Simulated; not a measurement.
Theory: DFT PBE, scalar-relativistic, plane waves, PAW. All cells share a 420 eV cutoff and Γ-centred k meshes spaced at most about 0.3 Å⁻¹ (about 0.25 or finer for metals, 2π included). No spin polarisation.

These are static total energies at zero pressure.

Question: Order these relaxed structures of WS3 by energy, lowest first, with the energy over the lowest of them.
A.

```xyz
8
Lattice="9.8689 0.0000 0.0000 -4.9344 8.5467 0.0000 0.0000 0.0000 2.9464" Properties=species:S:1:pos:R:3 pbc="T T T"
W     0.0000    5.6978    0.6230
W     4.9344    2.8489    2.0962
S     1.3245    7.0235    2.2453
S     0.4858    3.8879    2.2453
S    -1.8103    6.1820    2.2453
S     3.6099    1.5232    0.7721
S     4.4486    4.6588    0.7721
S     6.7447    2.3647    0.7721
```

B.

```xyz
8
Lattice="4.3479 0.0000 0.0000 -2.1740 3.7654 0.0000 0.0000 0.0000 7.6997" Properties=species:S:1:pos:R:3 pbc="T T T"
W     0.0000    2.5103    1.9249
W     2.1740    1.2551    5.7748
S     0.0000    0.0000    1.9249
S     0.0000    0.0000    5.7748
S     0.0000    2.5103    4.4981
S     2.1740    1.2551    0.6482
S     0.0000    2.5103    7.0515
S     2.1740    1.2551    3.2016
```

Answer: A (0 meV/atom), B (660 meV/atom). Forms: A P6_3; B anti-Na3As type, P6_3/mmc. Counting S atoms around W (those within 1.25 times the shortest such distance or 1.15 times the sum of covalent radii; a plus sign parts nearer from farther groups): A has W 6; B has W 5+6. Origin: A, invented, then shaken at random and relaxed again; B, invented.

No dispersion correction is applied, so the spacing and binding between layers, chains or molecules are poorly described (P6_3), and this can change margins and order among such cells. These runs have no spin–orbit coupling, which can matter for W. Cells relaxed within their symmetry can be saddle points. Some structure types and database cells were kept out of the candidates from the start, so a known form may be missing.
